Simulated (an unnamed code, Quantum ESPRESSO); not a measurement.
# Tuning the work function of Fe(100), part 4 of 9

Which overlayers raise and which lower the work function of Fe(100), and does electronegativity predict it?

Quantum ESPRESSO 7.5; plane-wave DFT, PBE, GBRV ultrasoft pseudopotentials; geometry by the unnamed code with PAW datasets.

So far. Step 4 (Projected density of states, clean face): The atomic orbitals miss 0.5 % of the occupied states; for empty states the projections can miss much more. Step 5 (Geometry from the unnamed code, O overlayer): The relaxation lowers the energy by 40 meV an atom. Held were the atoms numbered 1, 2 and 3; the forces quoted are those on the free ones.

### Step 6. SCF with pw.x, O overlayer

Level of this step: plane-wave DFT, PBE, GBRV ultrasoft pseudopotentials (Quantum ESPRESSO 7.5).

O.esm.in reads:

```
&control
  prefix = 'O.esm'
  outdir = './out'
  pseudo_dir = './pseudo'
  calculation = 'scf'
  tprnfor = .true.
/
&system
  ibrav = 0
  nat = 6
  ntyp = 2
  ecutwfc = 40
  ecutrho = 200
  occupations = 'smearing'
  smearing = 'mv'
  degauss = 0.02
  assume_isolated = 'esm'
  esm_bc = 'bc1'
  nspin = 2
  starting_magnetization(1) = 0.42
/
&electrons
  conv_thr = 1e-07
  mixing_beta = 0.4
  electron_maxstep = 120
  mixing_mode = 'local-TF'
/
ATOMIC_SPECIES
  Fe  55.8450  fe_pbe_v1.5.uspp.F.UPF
  O   15.9990  o_pbe_v1.2.uspp.F.UPF
CELL_PARAMETERS angstrom
  2.87000000000000 0.00000000000000 0.00000000000000
  0.00000000000000 2.87000000000000 0.00000000000000
  0.00000000000000 0.00000000000000 24.74000000000000
ATOMIC_POSITIONS crystal
  Fe  0.000000000000 0.000000000000 -0.127391720934
  Fe  0.500000000000 0.500000000000 -0.069388487334
  Fe  0.000000000000 0.000000000000 -0.011385253634
  Fe  0.500000000000 0.500000000000 0.045160542455
  Fe  0.000000000000 0.000000000000 0.110127967126
  O   0.500000000000 0.500000000000 0.127391720934
K_POINTS automatic
  8 8 1 0 0 0
```

Run with:

```console
$ OMP_NUM_THREADS=1 mpirun -n 4 pw.x -nk 4 -in O.esm.in > O.esm.out
```

The program printed:

```text
[banner, memory and clock lines left out]
Program PWSCF v.7.5 starts

          URL

     Message from routine setup:
     using ibrav=0 with symmetry is DISCOURAGED, use correct ibrav instead

     G-vector sticks info

     bravais-lattice index     =            0
     lattice parameter (alat)  =       5.4235  a.u.
     unit-cell volume          =    1375.1817 (a.u.)^3
     number of atoms/cell      =            6
     number of atomic types    =            2
     number of electrons       =        86.00
     number of Kohn-Sham states=           52
     kinetic-energy cutoff     =      40.0000  Ry
     charge density cutoff     =     200.0000  Ry
     scf convergence threshold =      1.0E-07
     mixing beta               =       0.4000
     number of iterations used =            8  local-TF  mixing
     Exchange-correlation= SLA  PW   PBE  PBE
                           (   1   4   3   4   0   0   0)

     Effective Screening Medium Method
     Boundary Conditions: Vacuum-Slab-Vacuum
     total charge in unit cell        =   0.0000
     grid points for fit at edges     =        4

     celldm(1)=   5.423514  celldm(2)=   0.000000  celldm(3)=   0.000000
     celldm(4)=   0.000000  celldm(5)=   0.000000  celldm(6)=   0.000000

     crystal axes: (cart. coord. in units of alat)
               a(1) = (   1.000000   0.000000   0.000000 )
               a(2) = (   0.000000   1.000000   0.000000 )
               a(3) = (   0.000000   0.000000   8.620209 )

     reciprocal axes: (cart. coord. in units 2 pi/alat)
               b(1) = (  1.000000  0.000000  0.000000 )
               b(2) = (  0.000000  1.000000  0.000000 )
               b(3) = (  0.000000  0.000000  0.116006 )

     PseudoPot. # 1 for Fe read from file:
     ./pseudo/fe_pbe_v1.5.uspp.F.UPF
     Pseudo is Ultrasoft + core correction, Zval = 16.0
     Generated by new atomic code, or converted to UPF format
     Using radial grid of  861 points,  6 beta functions with:
                l(1) =   0
                l(2) =   0
                l(3) =   1
                l(4) =   1
                l(5) =   2
                l(6) =   2
     Q(r) pseudized with  8 coefficients,  rinner =    1.000   1.000   1.000
                                                       1.000   1.000

     PseudoPot. # 2 for O  read from file:
     ./pseudo/o_pbe_v1.2.uspp.F.UPF
     Pseudo is Ultrasoft + core correction, Zval =  6.0
     Generated by new atomic code, or converted to UPF format
     Using radial grid of  737 points,  5 beta functions with:
                l(1) =   0
                l(2) =   0
                l(3) =   1
                l(4) =   1
                l(5) =   2
     Q(r) pseudized with  8 coefficients,  rinner =    0.900   0.900   0.900
                                                       0.900   0.900

     atomic species   valence    mass     pseudopotential
     Fe               16.00    55.84500     Fe( 1.00)
     O                 6.00    15.99900     O ( 1.00)

     Starting magnetic structure
     atomic species   magnetization
     Fe              0.420
     O               0.000

      8 Sym. Ops. (no inversion) found

   Cartesian axes

     site n.     atom                  positions (alat units)
         1        Fe     tau(   1) = (   0.0000000   0.0000000  -1.0981433  )
         2        Fe     tau(   2) = (   0.5000000   0.5000000  -0.5981433  )
         3        Fe     tau(   3) = (   0.0000000   0.0000000  -0.0981433  )
         4        Fe     tau(   4) = (   0.5000000   0.5000000   0.3892933  )
         5        Fe     tau(   5) = (   0.0000000   0.0000000   0.9493261  )
         6        O      tau(   6) = (   0.5000000   0.5000000   1.0981433  )

     number of k points=    15  Marzari-Vanderbilt smearing, width (Ry)=  0.0200
                       cart. coord. in units 2pi/alat
        k(    1) = (   0.0000000   0.0000000   0.0000000), wk =   0.0156250
        k(    2) = (   0.0000000   0.1250000   0.0000000), wk =   0.0625000
        k(    3) = (   0.0000000   0.2500000   0.0000000), wk =   0.0625000
        k(    4) = (   0.0000000   0.3750000   0.0000000), wk =   0.0625000
        k(    5) = (   0.0000000  -0.5000000   0.0000000), wk =   0.0312500
        k(    6) = (   0.1250000   0.1250000   0.0000000), wk =   0.0625000
        k(    7) = (   0.1250000   0.2500000   0.0000000), wk =   0.1250000
        k(    8) = (   0.1250000   0.3750000   0.0000000), wk =   0.1250000
        k(    9) = (   0.1250000  -0.5000000   0.0000000), wk =   0.0625000
        k(   10) = (   0.2500000   0.2500000   0.0000000), wk =   0.0625000
        k(   11) = (   0.2500000   0.3750000   0.0000000), wk =   0.1250000
        k(   12) = (   0.2500000  -0.5000000   0.0000000), wk =   0.0625000
        k(   13) = (   0.3750000   0.3750000   0.0000000), wk =   0.0625000
        k(   14) = (   0.3750000  -0.5000000   0.0000000), wk =   0.0625000
        k(   15) = (  -0.5000000  -0.5000000   0.0000000), wk =   0.0156250

     Dense  grid:    65675 G-vectors     FFT dimensions: (  25,  25, 216)

     Smooth grid:    46969 G-vectors     FFT dimensions: (  24,  24, 192)

     Check: negative core charge=   -0.000029
     Generating pointlists ...
     new r_m :   0.2924 (alat units)  1.5858 (a.u.) for type    1
     new r_m :   0.2924 (alat units)  1.5858 (a.u.) for type    2

     Initial potential from superposition of free atoms

     starting charge      81.0000, renormalised to      86.0000

     negative rho (up, down):  4.046E-04 1.685E-04
     Starting wfcs are   69 randomized atomic wfcs

     Self-consistent Calculation

     iteration #  1     ecut=    40.00 Ry     beta= 0.40
     Davidson diagonalization with overlap
     c_bands:  4 eigenvalues not converged
     ethr =  1.00E-02,  avg # of iterations = 15.8

     negative rho (up, down):  1.996E-01 2.804E-02

     total energy              =   -1270.84192175 Ry
     estimated scf accuracy    <     650.00386715 Ry

     total magnetization       =     3.88 Bohr mag/cell
     absolute magnetization    =     7.23 Bohr mag/cell

     iteration #  2     ecut=    40.00 Ry     beta= 0.40
     Davidson diagonalization with overlap
     ethr =  1.00E-02,  avg # of iterations = 12.6

     negative rho (up, down):  9.107E-02 2.493E-02

     total energy              =   -1279.46606955 Ry
     estimated scf accuracy    <      44.65297186 Ry

     total magnetization       =     9.23 Bohr mag/cell
     absolute magnetization    =    10.67 Bohr mag/cell

     iteration #  3     ecut=    40.00 Ry     beta= 0.40
[...]
-1.7235  -1.6005  -1.2981  -1.2065

          k = 0.0000-0.5000 0.0000 (  5878 PWs)   bands (ev):

   -89.6437 -89.3714 -89.1878 -89.1643 -89.0777 -55.8453 -55.8213 -55.7532
   -55.5934 -55.5694 -55.4545 -55.4383 -55.4162 -55.3093 -55.2914 -55.2813
   -55.2591 -55.1866 -55.1364 -55.1039 -22.9945 -11.5417  -9.4822  -9.0943
    -7.8965  -7.7801  -6.9416  -6.8357  -5.6209  -5.2486  -5.1131  -5.0500
    -4.7209  -4.5989  -4.1630  -4.1385  -3.8183  -3.7602  -3.3286  -3.3103
    -3.2343  -2.8175  -2.7495  -2.6163  -2.6024  -2.5460  -2.2001  -1.7845
    -1.6542  -1.5672  -1.5466  -1.5441

          k = 0.1250 0.1250 0.0000 (  5909 PWs)   bands (ev):

   -89.6480 -89.3785 -89.2006 -89.1690 -89.0663 -55.8222 -55.7762 -55.7750
   -55.5736 -55.4977 -55.4951 -55.3925 -55.3649 -55.3615 -55.2951 -55.2744
   -55.2639 -55.1374 -55.1229 -55.1175 -23.5415 -11.2448  -9.9666  -8.8445
    -8.5490  -8.5010  -7.1326  -6.4876  -6.4845  -5.8156  -5.0975  -4.6443
    -4.5897  -4.5777  -4.1775  -4.1153  -3.9530  -3.9409  -3.7668  -3.3926
    -3.2328  -3.2240  -2.9663  -2.7681  -2.7333  -2.5963  -2.5623  -2.2007
    -2.0401  -1.8750  -1.8448  -1.3075

          k = 0.1250 0.2500 0.0000 (  5907 PWs)   bands (ev):

   -89.6459 -89.3753 -89.1950 -89.1672 -89.0703 -55.8207 -55.8038 -55.7710
   -55.5777 -55.5271 -55.4871 -55.4079 -55.3873 -55.3469 -55.2951 -55.2819
   -55.2654 -55.1517 -55.1247 -55.1162 -23.3185 -10.6147  -9.9581  -9.3175
    -8.8666  -8.0666  -6.7718  -6.3079  -6.1356  -5.6567  -5.1891  -5.0229
    -4.8660  -4.7647  -4.5134  -4.0560  -3.9660  -3.7764  -3.5564  -3.3556
    -3.1751  -2.9994  -2.8903  -2.6959  -2.6179  -2.5773  -2.2778  -2.1308
    -2.0896  -1.9106  -1.7163  -1.0197

          k = 0.1250 0.3750 0.0000 (  5881 PWs)   bands (ev):

   -89.6438 -89.3721 -89.1894 -89.1648 -89.0748 -55.8317 -55.8192 -55.7664
   -55.5848 -55.5542 -55.4763 -55.4314 -55.4034 -55.3304 -55.3028 -55.2878
   -55.2588 -55.1647 -55.1333 -55.1135 -23.0804 -11.0244  -9.5827  -9.1341
    -8.6754  -7.4552  -6.6315  -6.4778  -5.8706  -5.4130  -5.2784  -5.1563
    -4.8852  -4.8500  -4.6619  -4.2839  -3.9366  -3.6695  -3.3310  -3.2610
    -3.0511  -2.9128  -2.7797  -2.7120  -2.5920  -2.3322  -2.1994  -1.9838
    -1.8306  -1.6687  -1.5335  -0.5987

          k = 0.1250-0.5000 0.0000 (  5844 PWs)   bands (ev):

   -89.6429 -89.3707 -89.1871 -89.1635 -89.0769 -55.8429 -55.8189 -55.7645
   -55.5884 -55.5649 -55.4699 -55.4433 -55.4102 -55.3238 -55.3050 -55.2906
   -55.2528 -55.1736 -55.1354 -55.1131 -22.9767 -11.3462  -9.4474  -9.1394
    -7.7076  -7.5606  -6.7506  -6.6602  -5.7914  -5.3717  -5.2862  -5.2258
    -4.9685  -4.6784  -4.5633  -4.2539  -3.9196  -3.7565  -3.2228  -3.2000
    -2.9782  -2.8452  -2.6952  -2.5934  -2.5008  -2.3077  -2.3058  -1.9797
    -1.5006  -1.4177  -1.2915  -0.9104

          k = 0.2500 0.2500 0.0000 (  5898 PWs)   bands (ev):

   -89.6439 -89.3727 -89.1909 -89.1652 -89.0721 -55.8177 -55.7992 -55.7980
   -55.5741 -55.5260 -55.5126 -55.4060 -55.3921 -55.3737 -55.3092 -55.2800
   -55.2663 -55.1553 -55.1246 -55.1227 -23.1636 -10.3152  -9.7169  -9.3669
    -8.9344  -7.5227  -6.3731  -5.9418  -5.9244  -5.7399  -5.4875  -5.4417
    -5.1071  -5.0836  -4.9471  -4.4127  -3.8557  -3.7426  -3.3065  -3.1384
    -3.0798  -2.8985  -2.7264  -2.5201  -2.4539  -2.4268  -2.3198  -2.2774
    -1.9645  -1.7485  -1.6180  -0.3199

          k = 0.2500 0.3750 0.0000 (  5865 PWs)   bands (ev):

   -89.6419 -89.3701 -89.1869 -89.1628 -89.0742 -55.8266 -55.8142 -55.7934
   -55.5749 -55.5488 -55.5081 -55.4331 -55.4036 -55.3577 -55.3208 -55.2930
   -55.2596 -55.1534 -55.1346 -55.1283 -23.0021 -10.6418  -9.5955  -9.1655
    -8.1338  -6.9298  -6.3236  -6.1176  -5.9199  -5.6178  -5.5698  -5.4280
    -5.2567  -5.1598  -5.1503  -4.7791  -3.8139  -3.6184  -3.1126  -3.0131
    -2.9526  -2.8212  -2.5137  -2.4378  -2.3915  -2.2588  -2.1802  -2.0124
    -1.8398  -1.7500  -0.9295   0.5759

          k = 0.2500-0.5000 0.0000 (  5826 PWs)   bands (ev):

   -89.6411 -89.3690 -89.1853 -89.1618 -89.0751 -55.8374 -55.8136 -55.7912
   -55.5768 -55.5588 -55.5028 -55.4498 -55.4081 -55.3376 -55.3271 -55.3050
   -55.2567 -55.1516 -55.1388 -55.1330 -22.9330 -10.8433  -9.6608  -8.9115
    -7.3479  -7.0671  -6.3462  -6.2880  -6.0653  -5.5673  -5.5271  -5.4398
    -5.2038  -5.1310  -5.0979  -4.9176  -3.8315  -3.3070  -3.1116  -2.9262
    -2.8667  -2.8271  -2.4958  -2.4738  -2.1910  -2.1546  -2.1335  -2.0437
    -1.6230  -1.1422  -1.1306   0.1846

          k = 0.3750 0.3750 0.0000 (  5844 PWs)   bands (ev):

   -89.6400 -89.3681 -89.1845 -89.1608 -89.0736 -55.8230 -55.8212 -55.8069
   -55.5684 -55.5550 -55.5283 -55.4345 -55.4222 -55.3533 -55.3298 -55.2956
   -55.2722 -55.1611 -55.1421 -55.1276 -22.9222 -10.3305  -9.8796  -8.7938
    -7.5239  -6.7025  -6.3109  -5.9069  -5.8761  -5.8340  -5.6471  -5.5132
    -5.4680  -5.2596  -5.2148  -5.2128  -3.3652  -3.3641  -3.0113  -2.8429
    -2.7973  -2.7341  -2.3806  -2.3454  -2.2632  -2.2135  -2.0994  -1.7646
    -1.7571  -1.6238   0.0276   0.3057

          k = 0.3750-0.5000 0.0000 (  5842 PWs)   bands (ev):

   -89.6392 -89.3673 -89.1835 -89.1600 -89.0734 -55.8326 -55.8206 -55.8051
   -55.5677 -55.5627 -55.5311 -55.4425 -55.4248 -55.3459 -55.3195 -55.3100
   -55.2761 -55.1748 -55.1350 -55.1305 -22.8887 -10.2882  -9.9305  -8.5864
    -7.2434  -6.8263  -6.3294  -5.9912  -5.9154  -5.7496  -5.6740  -5.6424
    -5.4540  -5.4289  -5.0733  -5.0427  -3.2641  -2.9887  -2.8219  -2.8115
    -2.7372  -2.7334  -2.3371  -2.2556  -2.2041  -2.1016  -1.9862  -1.9782
    -1.7009  -0.9031  -0.8695   1.2138

          k =-0.5000-0.5000 0.0000 (  5792 PWs)   bands (ev):

   -89.6384 -89.3666 -89.1828 -89.1593 -89.0726 -55.8309 -55.8309 -55.8033
   -55.5673 -55.5673 -55.5390 -55.4346 -55.4346 -55.3536 -55.3019 -55.3019
   -55.2961 -55.1959 -55.1296 -55.1296 -22.8701 -10.0400 -10.0400  -8.4401
    -7.2659  -6.8276  -6.4071  -6.0022  -6.0022  -5.7470  -5.6432  -5.6432
    -5.5779  -5.5779  -4.8300  -4.8300  -2.9497  -2.8291  -2.7036  -2.6984
    -2.4740  -2.4739  -2.3180  -2.2685  -2.1741  -2.1398  -2.0737  -2.0100
    -1.7067  -0.8492  -0.8491   1.9482

     the Fermi energy is    -4.1181 ev

!    total energy              =   -1283.91800157 Ry
     estimated scf accuracy    <       0.00000002 Ry
     smearing contrib. (-TS)   =       0.00341068 Ry
     internal energy E=F+TS    =   -1283.92141225 Ry

     The total energy is F=E-TS. E is the sum of the following terms:
     one-electron contribution =   14521.71776830 Ry
     hartree contribution      =   -7277.56955083 Ry
     xc contribution           =    -153.49959985 Ry
     ewald contribution        =   -8374.57002987 Ry

     total magnetization       =    14.36 Bohr mag/cell
     absolute magnetization    =    14.99 Bohr mag/cell

     convergence has been achieved in  51 iterations

     negative rho (up, down):  4.991E-04 1.440E-03

     Forces acting on atoms (cartesian axes, Ry/au):

     atom    1 type  1   force =     0.00000000    0.00000000    0.01558812
     atom    2 type  1   force =     0.00000000    0.00000000   -0.01698760
     atom    3 type  1   force =     0.00000000    0.00000000   -0.00371136
     atom    4 type  1   force =     0.00000000    0.00000000   -0.00101270
     atom    5 type  1   force =     0.00000000    0.00000000    0.00124117
     atom    6 type  2   force =     0.00000000    0.00000000    0.00422601

     Total force =     0.023786     Total SCF correction =     0.001183

     XML data file, charge density, pseudopotentials, collected wavefunctions

Note: The following floating-point exceptions are signalling: IEEE_DIVIDE_BY_ZERO IEEE_UNDERFLOW_FLAG
Note: The following floating-point exceptions are signalling: IEEE_DIVIDE_BY_ZERO IEEE_UNDERFLOW_FLAG
Note: The following floating-point exceptions are signalling: IEEE_DIVIDE_BY_ZERO IEEE_UNDERFLOW_FLAG
Note: The following floating-point exceptions are signalling: IEEE_DIVIDE_BY_ZERO IEEE_UNDERFLOW_FLAG
```

Numbers from this step:

```
free energy                                                    : -17468.5943 eV
Fermi energy                                                   : -4.118 eV
magnetization                                                  : 14.36 μB
absolute magnetization                                         : 14.99 μB
site moments                                                   : 2.832, 2.407, 2.523, 2.559, 3.095, 0.2396 μB
vacuum line at the lower end of the cell, over the Fermi level : 3.849 eV
vacuum line at the upper end of the cell, over the Fermi level : 4.387 eV
```

The potential energy, planar mean oscillates, so the rows of the table below give means over windows of 1.49 Å about each position, cut where the curve ends. Its maxima inside the range that stand out by 2 % of the span (Å: eV): -2.4: -5.67, -1.0: -5.57, 0.5: -6.24, 1.9: -4.21. Its minima: -3.1: -16.8, -1.7: -16.9, -0.2: -16.7, 1.1: -16.8, 2.9: -22.8.

Electrostatic potential energy of an electron; zero at the Fermi level. The potential energy, planar mean by z; means over each step:

```
 z (Å)  potential energy, planar mean (eV)
-11.62                                3.85
-10.13                                3.85
 -8.64                                3.85
 -7.15                                3.84
 -5.66                                3.71
 -4.17                              -0.850
 -2.68                               -11.4
 -1.19                               -11.3
  0.30                               -11.8
  1.79                               -10.1
  3.28                               -11.7
  4.77                                4.05
  6.26                                4.38
  7.75                                4.39
  9.24                                4.39
 10.73                                4.39
 12.22                                4.39
```

The covered face stands at 4.39 eV against 3.86 eV when clean.

Inside the slab this potential holds the local part of the pseudopotentials, which can be repulsive at the nuclei; only its value in the vacuum has a meaning of its own.

(Continued in part 5 of 9.)

[Logs are printed without paths, hosts, clocks, repeated set-up lines and the standing remarks that a program may print on its own settings, such as how far it seeks lower states.]

[Hosts, paths, dates, database ids (printed as entryN), source tags and the programs' standing remarks are cut or masked in the printed files.]

[Maps of the electrostatic potential energy from the unnamed code leave out the sawtooth potential of an applied field or a dipole correction, so their vacuum need not be flat; planar profiles and work functions include it.]
